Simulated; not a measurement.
# ZrB (P1): convergence with smearing width

Aim: find how far smearing width must go before the results for ZrB settle, at r2SCAN. This setting moves, with any that are tied to it; all else stays.

Program: an electronic-structure code. These are calculated values, not measurements. Logs are shortened: lines on timing, memory, paths and dates and some standing lists are left out, and cuts for length are marked.

**1. The cell of the first run**

The typed cell holds 2 atoms: a = 2.791 Å, b = 2.791 Å, c = 4.014 Å, α = 90.00°, β = 90.00°, γ = 90.70°.

The cell was built by a generator and needn't be a form met in nature.

The cell isn't the ideal one: atoms moved at random, drawn with an rms of 0.05 Å.

**2. With smearing width 0.3 eV**

File input.yaml:

```yaml
crystal:
  lattice:
    - [1.96143346, -1.98571627, 0.0]
    - [1.96143346, 1.98571627, 0.0]
    - [0.0, 0.0, 4.01394563]
  atoms:
    - { symbol: Zr, position: [0.017192, 0.00434, 0.496611] }
    - { symbol: B, position: [0.505392, 0.512229, 0.508632] }
hamiltonian:
  xc: r2scan
  pseudopotentials: { kind: paw }
kpoints:
  mp_grid: { grid: [7, 7, 5] }
scf:
  occupations: { method: gaussian, width: 0.3 }
output:
  forces: true
  stress: true
  eigenvalues: true
```

Potentials or basis: built-in PAW.

The run is started by

```console
dft run input.yaml --threads 2 --pin off --max-ram 5632MiB --backend cpu --events-out ev --progress --plain --runs-dir out
```

Run time: 5.7 s. Hardware: 2 threads of Arm Neoverse V2, shared host; peak memory 0.43 GiB.

What came out:

| Property | Result |
| --- | --- |
| Free energy | -4346.2132 eV |
| Pressure | 78.0 GPa |
| Largest force | 1.296 eV/Å |
| Band gap on the k mesh | none (metal or under the smearing width) |

**3. With smearing width 0.2 eV**

input.yaml, as its differences from that of step 2:

```diff
@@ -14,3 +14,3 @@
 scf:
-  occupations: { method: gaussian, width: 0.3 }
+  occupations: { method: gaussian, width: 0.2 }
 output:
```

Potentials or basis: built-in PAW.

The run is started by

```console
dft run input.yaml --threads 2 --pin off --max-ram 5632MiB --backend cpu --events-out ev --progress --plain --runs-dir out
```

Run time: 6 s. Hardware: 2 threads of Arm Neoverse V2, shared host; peak memory 0.43 GiB.

Results:

* Free energy: -4346.2019 eV
* Pressure: 77.8 GPa
* Largest force: 1.294 eV/Å
* Band gap on the k mesh: none (metal or under the smearing width)

**4. With smearing width 0.15 eV**

input.yaml, as its differences from that of step 3:

```diff
@@ -14,3 +14,3 @@
 scf:
-  occupations: { method: gaussian, width: 0.2 }
+  occupations: { method: gaussian, width: 0.15 }
 output:
```

The run is started by

```console
dft run input.yaml --threads 2 --pin off --max-ram 5632MiB --backend cpu --events-out ev --progress --plain --runs-dir out
```

Run time: 6 s. Hardware: 2 threads of Arm Neoverse V2, shared host; peak memory 0.43 GiB.

Results:

* Free energy: -4346.1979 eV
* Pressure: 77.7 GPa
* Largest force: 1.291 eV/Å
* Band gap on the k mesh: none (metal or under the smearing width)

**5. With smearing width 0.1 eV**

input.yaml, as its differences from that of step 4:

```diff
@@ -14,3 +14,3 @@
 scf:
-  occupations: { method: gaussian, width: 0.15 }
+  occupations: { method: gaussian, width: 0.1 }
 output:
```

The run is started by

```console
dft run input.yaml --threads 2 --pin off --max-ram 5632MiB --backend cpu --events-out ev --progress --plain --runs-dir out
```

Wall time 6.1 s (2 threads of Arm Neoverse V2, shared host); peak memory 0.43 GiB.

Results:

```yaml
Free_energy: -4346.1949 eV
Pressure: 77.7 GPa
Largest_force: 1.289 eV/Å
Band_gap_on_the_k_mesh: none (metal or under the smearing width)
```

**6. With smearing width 0.05 eV**

input.yaml, as its differences from that of step 5:

```diff
@@ -14,3 +14,3 @@
 scf:
-  occupations: { method: gaussian, width: 0.1 }
+  occupations: { method: gaussian, width: 0.05 }
 output:
```

Potentials or basis: built-in PAW.

The run is started by

```console
dft run input.yaml --threads 2 --pin off --max-ram 5632MiB --backend cpu --events-out ev --progress --plain --runs-dir out
```

Wall time 6.5 s (2 threads of Arm Neoverse V2, shared host); peak memory 0.43 GiB.

Results (log left out):

* Free energy: -4346.1930 eV
* Pressure: 77.8 GPa
* Largest force: 1.288 eV/Å
* Band gap on the k mesh: none (metal or under the smearing width)

**7. With smearing width 0.025 eV**

input.yaml, as its differences from that of step 6:

```diff
@@ -14,3 +14,3 @@
 scf:
-  occupations: { method: gaussian, width: 0.05 }
+  occupations: { method: gaussian, width: 0.025 }
 output:
```

The run is started by

```console
dft run input.yaml --threads 2 --pin off --max-ram 5632MiB --backend cpu --events-out ev --progress --plain --runs-dir out
```

Wall time 5.6 s (2 threads of Arm Neoverse V2, shared host); peak memory 0.43 GiB.

Results (log left out):

| Quantity | Value |
| --- | --- |
| Free energy | -4346.1924 eV |
| Pressure | 78.0 GPa |
| Largest force | 1.285 eV/Å |
| Band gap on the k mesh | none (metal or under the smearing width) |

**8. With smearing width 0.01 eV**

input.yaml, as its differences from that of step 7:

```diff
@@ -14,3 +14,3 @@
 scf:
-  occupations: { method: gaussian, width: 0.025 }
+  occupations: { method: gaussian, width: 0.01 }
 output:
```

The run is started by

```console
dft run input.yaml --threads 2 --pin off --max-ram 5632MiB --backend cpu --events-out ev --progress --plain --runs-dir out
```

Run time: 5.6 s. Hardware: 2 threads of Arm Neoverse V2, shared host; peak memory 0.43 GiB.

Results (log left out):

* Free energy: -4346.1923 eV
* Pressure: 78.0 GPa
* Largest force: 1.285 eV/Å
* Band gap on the k mesh: none (metal or under the smearing width)

**9. With smearing width 0.005 eV**

input.yaml, as its differences from that of step 8:

```diff
@@ -14,3 +14,3 @@
 scf:
-  occupations: { method: gaussian, width: 0.01 }
+  occupations: { method: gaussian, width: 0.005 }
 output:
```

Potentials or basis: built-in PAW.

The run is started by

```console
dft run input.yaml --threads 2 --pin off --max-ram 5632MiB --backend cpu --events-out ev --progress --plain --runs-dir out
```

Output:

```text
Warning: RAYON_NUM_THREADS=2 ignored (pool sized by the plan → 2); use --threads N
Engine: dft, aarch64-unknown-linux-gnu
Pseudopotentials: kind: paw
Pseudopotential: Zr, paw, valence charge 12, recommended cutoff 500 eV (meta_gga), Zr.paw
Pseudopotential: B, paw, valence charge 3, recommended cutoff 500 eV (meta_gga), B.paw
Functional definition: r2SCAN
  parameter k0 = 0.174
  parameter k1 = 0.065
  parameter a1 = 4.9479
  exchange = r2scan_x(k0 = k0, k1 = k1, a1 = a1)
  correlation = r2scan_c
Crystal: 2 atoms, lattice volume = 31.267 Å³
Basis set: ecut = 500 eV, 799 PW (Γ), exchange–correlation on 96×96×120 points (64 copies of the dense FFT grid, shifted against one another)
Bands: 12, of which v1, the nominal top of the filled ones, is band 8 counted from 1 (7 counted from 0)
Symmetry: 1 space group operations
Space group: P1 (ITA 1), of the structure as read, at distance tolerance 3.2e-5 Å
k-points: 123 of 245 (time reversal used)
Non-local potential: Zr, projectors of the file, l = 0: 3, l = 1: 2, l = 2: 2, l = 3: 2
Non-local potential: B, projectors of the file, l = 0: 2, l = 1: 2, l = 2: 1
PAW form: soft (Blöchl's): semilocal exchange-correlation on the pseudo side does not see the compensation charge
PAW frozen core: Zr, regenerated for the run's functional (the file was generated under x = pbe(κ = 0.804, μ = 0.2195149727645171), c = pbe(β = 0.06672455060314922))
PAW frozen core: B, regenerated for the run's functional (the file was generated under x = pbe(κ = 0.804, μ = 0.2195149727645171), c = pbe(β = 0.06672455060314922))
PAW one-centre angular grid: Zr, 590 points (default); XC on 160 Gauss nodes
PAW one-centre angular grid: B, 302 points (default); XC on 160 Gauss nodes
Initial density: superposition of atomic densities (neutral atoms: chi_scale 0, normalization atom), corrected by the library's trained network
Initial wavefunctions: pseudopotential atomic-orbital guess
Functional: x = r2scan, c = r2scan; τ floored in thin density (d = 2e-4 eV/Å³)
SCF iter   1: F=—  HF=-4346.200378 eV  |F-HF|=—  |Δ(HF+E_count)|=         —  Δρ=1.77e-2  dr2=1.54e-1  dr2_τ=2.75e-1  ethr=1.77e-3  ⟨swp⟩=6.1  Hψ=9401  notcnv=0
preconditioner: auto → none  [metal: Δε(μ)=0.001 eV  Ē_g=7.988 eV  σ=0.005 eV  W_gap=0.15  n_scr=6 (ndim 8)  ℏωp=17.6 eV  f_vac=0.000  D(μ)=5.51/eV (n_scr^D=98)  sad-step TF]
SCF iter   2: F=—  HF=-4346.196793 eV  |F-HF|=—  |Δ(HF+E_count)|=   3.59e-3  Δρ=1.02e-2  dr2=5.19e-2  dr2_τ=8.68e-4  ethr=1.03e-3  ⟨swp⟩=2.8  Hψ=3299  notcnv=0  defer=55
SCF iter   3: F=—  HF=-4346.192743 eV  |F-HF|=—  |Δ(HF+E_count)|=   4.05e-3  Δρ=2.96e-3  dr2=5.14e-3  dr2_τ=2.01e-4  ethr=3.46e-4  ⟨swp⟩=2.7  Hψ=2571  notcnv=0  defer=55
SCF iter   4: F=—  HF=-4346.192004 eV  |F-HF|=—  |Δ(HF+E_count)|=   7.39e-4  Δρ=9.56e-4  dr2=3.99e-4  dr2_τ=1.89e-5  ethr=3.43e-5  ⟨swp⟩=2.0  Hψ=2357  notcnv=0  defer=55
SCF iter   5: F=—  HF=-4346.192297 eV  |F-HF|=—  |Δ(HF+E_count)|=   2.93e-4  Δρ=4.40e-4  dr2=1.54e-4  dr2_τ=1.28e-5  ethr=2.66e-6  ⟨swp⟩=2.8  Hψ=3006  notcnv=0  defer=55
SCF iter   6: F=—  HF=-4346.192242 eV  |F-HF|=—  |Δ(HF+E_count)|=   5.50e-5  Δρ=7.72e-5  dr2=4.08e-6  dr2_τ=2.57e-7  ethr=1.03e-6  ⟨swp⟩=2.3  Hψ=2430  notcnv=0  defer=55
SCF iter   7: F=—  HF=-4346.192241 eV  |F-HF|=—  |Δ(HF+E_count)|=   6.32e-7  Δρ=2.62e-5  dr2=4.03e-7  dr2_τ=1.29e-8  ethr=2.72e-8  ⟨swp⟩=2.4  Hψ=2218  notcnv=0  defer=55
SCF iter   8: F=-4346.192241 eV  HF=-4346.192241 eV  |F-HF|=9.61e-9  |Δ(HF+E_count)|=   9.46e-8  Δρ=9.93e-6  dr2=3.79e-8  dr2_τ=9.13e-10  ethr=6.67e-10  ⟨swp⟩=7.7  Hψ=7036  notcnv=0
SCF 1 converged in 8 iterations: F = -4346.192241 eV  dr2 = 3.79e-8
SCF converged after 8 iterations
Free energy (F): -4346.192241 eV
Harris-Foulkes:  -4346.192241 eV  (|F-HF|=9.61e-9)
Internal energy: -4346.192198 eV  (E = F + TS)
E sigma→0 (E₀):  -4346.192219 eV
Entropy (-TS):   -0.000044 eV (-0.022 meV/atom)
Fermi energy:    11.619716 eV
--- Per-component energies (eV) ---
  E_band       = -107.683251
  E_kinetic    = 403.813109
  E_local      = -995.666907  (includes V_loc(G=0)·N_el)
  E_nonlocal   = 97.555928
  E_hartree    = 359.570148
  E_xc         = -192.683006
  E_vxc        = -261.318028  (∫ρ·V_xc dr)
  E_paw        = -3053.459391  (= ΣΔE_a)
  E_vpaw       = -86.524472  (= ΣTr[D̂ρ^β])
  E_aug_tail   = 0.000009  (compensation charges beyond the density's cutoff)
  E_vtau       = 15.313388  (kinetic-family band-sum trace: ∫τ·v_τ [+ j·A + Jᵃ·Aᵃ] dr)
  E_ewald      = -965.138904
  E_core_change = -0.183184  (= ΣΔE_core)
  E_smearing   = -0.000044  (= −TS)
  E_closure    = 0.000000  (closes the sum)
  Σ components = -4346.192241   (vs F -4346.192241, Δ=0.00e0)
--- Forces (eV/Å), atoms counted from 1 ---
  atom   1  Zr    -0.25783355     1.20926108    -0.34914144
  atom   2  B      0.25782906    -1.20924611     0.34908216
  max |Σ_I F_I| component: 5.93e-5 eV/Å
--- Stress (GPa, compression-positive) ---
      118.577545       0.040317       0.064719
        0.040316     115.147134      -0.302785
        0.064718      -0.302783       0.415533
  P = ⅓ Tr σ = 78.0467 GPa (780.467 kbar)
--- Band table (eV; the first three rows and the last of 123) ---
  k-point 0: bands = ["-37.5927", "-15.1705", "-14.4552", "-14.3576", "2.9592", "9.3309", "9.6370", "11.8521", "16.1719", "16.4584", "16.8600", "17.0332"]
  k-point 1: bands = ["-37.5917", "-15.1939", "-14.4542", "-14.3566", "3.0948", "9.3029", "9.3527", "12.5494", "16.1572", "16.3599", "16.7526", "17.0164"]
  k-point 2: bands = ["-37.5902", "-15.2316", "-14.4527", "-14.3551", "3.3278", "8.8399", "9.3883", "14.0867", "16.1136", "16.1974", "16.6081", "17.0031"]
  k-point 122: bands = ["-37.2701", "-16.4142", "-14.8773", "-14.5138", "6.3354", "7.9508", "8.4183", "11.5831", "13.0496", "15.6920", "19.7935", "20.1908"]
```

Run time: 6.3 s. Hardware: 2 threads of Arm Neoverse V2, shared host; peak memory 0.43 GiB.

What came out:

| Property | Result |
| --- | --- |
| Free energy | -4346.1922 eV |
| Pressure | 78.0 GPa |
| Largest force | 1.285 eV/Å |
| Band gap on the k mesh | none (metal or under the smearing width) |

**10. The series at a glance**

| smearing width | energy less the tightest run, at zero smearing (meV/atom) | pressure (GPa) | largest force (eV/Å) | SCF cycles | CPU time (s) | peak memory (GiB) |
| --- | --- | --- | --- | --- | --- | --- |
| 0.3 eV | -0.18 | 78.00 | 1.296 | 7 | 11 | 0.43 |
| 0.2 eV | -0.28 | 77.84 | 1.294 | 8 | 12 | 0.43 |
| 0.15 eV | -0.17 | 77.75 | 1.291 | 8 | 12 | 0.43 |
| 0.1 eV | -0.09 | 77.69 | 1.289 | 8 | 12 | 0.43 |
| 0.05 eV | -0.03 | 77.80 | 1.288 | 8 | 13 | 0.43 |
| 0.025 eV | -0.02 | 78.00 | 1.285 | 6 | 11 | 0.43 |
| 0.01 eV | -0.01 | 78.05 | 1.285 | 6 | 11 | 0.43 |
| 0.005 eV | 0.00 | 78.05 | 1.285 | 8 | 12 | 0.43 |

Against the tightest run, the energy stays within 1 meV/atom from 0.3 eV on; the pressure stays within 0.1 GPa from 0.025 eV on; the largest force stays within 0.005 eV/Å from 0.1 eV on. Narrower smearing needs a denser k mesh, so at a fixed mesh the narrowest width isn't the most accurate. The tightest run that finished is the yardstick and may itself not be fully converged.

Caveats: the PAW data sets come from PBE, with cores solved anew for the run's functional, which leaves a small shift of forces and pressure.
